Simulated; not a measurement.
This trial cell of Hf₄N₂O was written down by chemical analogy (P4/mmm, No. 123). Its size is a guess.

```yaml
crystal:
  lattice:
    - [4.69000, 0.00000, 0.00000]
    - [0.00000, 4.69000, 0.00000]
    - [0.00000, 0.00000, 4.69000]
  atoms:
    - { symbol: Hf, position: [0.00000, 0.00000, 0.00000] }
    - { symbol: Hf, position: [0.50000, 0.50000, 0.00000] }
    - { symbol: Hf, position: [0.00000, 0.50000, 0.50000] }
    - { symbol: Hf, position: [0.50000, 0.00000, 0.50000] }
    - { symbol: N, position: [0.00000, 0.50000, 0.00000] }
    - { symbol: N, position: [0.50000, 0.00000, 0.00000] }
    - { symbol: O, position: [0.00000, 0.00000, 0.50000] }
```

Theory: DFT PBE, scalar-relativistic, plane waves, PAW. Cutoff 420 eV, Gaussian smearing, Γ-centred meshes. Cell and atoms relax first on a coarse mesh, the cell is then made exact in the group found at 0.06 to 0.08 Å, and last on a converged mesh; the steps can't lower the symmetry of their start. No spin polarisation.

A guess keeps its type if space group and coordination stay and the shape of the cell changes little (axis ratios within about 15 %, angles within 6°); the volume may change.

Task: Will the relaxed cell still be of the starting type?

Result: It keeps its type. The symmetry stays P4/mmm (No. 123). The volume per atom shrinks by 9.0 %, from 14.7 to 13.4 Å³. The shortest distance goes from 2.35 Å (Hf–N and Hf–O) to 2.23 Å (Hf–N and Hf–O). The ratio c/a of the conventional cell changes by a factor of 0.97. Counting neighbours within 15 % of an atom's shortest distance, the start has Hf 4/6, N 6, O 6 and the end Hf 4/6, N 6, O 6.

The last run used an 8×8×8 mesh for its 7-atom cell and Gaussian smearing of 0.10 eV. These runs have no spin–orbit coupling, which can matter for Hf. Symmetry constrained the relaxation, so the result can be a saddle point. Another cell of the same search, in P-3m1, lies 62 meV/atom lower, so this cell isn't the stable form at this level.

In counts of neighbours, a slash parts the counts of unlike sites.

Timing: 3 of the runs behind this (PBE cell relaxation; inputs of 7 atoms) took 62 s to 3.2 min of wall time each, on one thread of Arm Neoverse V1. Launch command: `dft run input.yaml --threads 1 --pin off --max-ram 2560MiB --backend cpu --events-out ev --progress --plain --runs-dir out`. The hosts were shared, and the program was a development build.
